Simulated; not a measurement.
All numbers below come from an electronic-structure code, DFT PBE, scalar-relativistic, plane waves, PAW, and for the lanthanide a 4f-in-core norm-conserving potential. All cells share a 690 eV cutoff and Γ-centred k meshes spaced about 0.3 Å⁻¹ or finer (0.25 for metals, 2π included). No spin polarisation.

Relaxed structures of Ho4S, with energies over the first row. Coordination counts Ho atoms around S (those within 1.25 times the shortest such distance or 1.15 times the sum of covalent radii).

| # | form | sites | V (Å³/atom) | coordination | ΔE (meV/atom) |
| --- | --- | --- | --- | --- | --- |
| 1 | R-3m | Ho 6c, 6c; S 3a | 27.8 | S 6 | 0 |
| 2 | I4/mmm | Ho 4e, 4c; S 2a | 28.6 | S 6 | 81 |
| 3 | Pm-3m | Ho 3c, 1a; S 1b | 28.9 | S 6 | 104 |

A further structure, relaxed alike:

Space group P-3m1 (No. 164). a = 3.659 Å, b = 3.659 Å, c = 11.974 Å, α = 90.00°, β = 90.00°, γ = 120.00°
| atom | site | symmetry | x | y | z |
| --- | --- | --- | --- | --- | --- |
| Ho | 2d | 3m. | 0.3333 | 0.6667 | 0.8563 |
| Ho | 2d | 3m. | 0.3333 | 0.6667 | 0.3842 |
| S | 1a | -3m. | 0.0000 | 0.0000 | 0.0000 |

**Question.** Place it among the others.

**Answer.** It is the lowest, 16 meV/atom below row 1, with space group P-3m1 (No. 164) and 27.8 Å³/atom. Counting Ho atoms around S, this cell and row 1 both have S 6. Around Ho on its first site lie 3 S at 2.72 Å, 9 Ho at 3.57–3.66 Å and 3 Ho at 4.04 Å; around Ho on its second site lie 12 Ho at 3.49–3.66 Å; S has 6 Ho at 2.72 Å.

The k mesh leaves some 4 meV/atom of noise in the energy of each metallic cell. With atoms moved at random, the further cell came back. Row 1, row 2 and row 3 had no clear such test and can be saddle points. Some types were kept out of the candidates beforehand, so the set may lack a known form.

The lanthanide is trivalent by construction, without f bands, f moments or other valences.

Wall-clock times, where recorded: PBE cell relaxation (4 runs, 5 atoms), 20 s to 3.4 min each on one thread; PBE phonon run, 5.2 min on 3 threads. They ran on Intel Xeon 6975P-C (Granite Rapids). Launch command of the longest: `dft run input.yaml --threads 3 --pin off --max-ram 8448MiB --backend cpu --events-out ev --progress --plain --runs-dir out`. The times give a sense of scale, and aren't a controlled comparison. The hosts were shared, so the times are rough. The program was a development build.
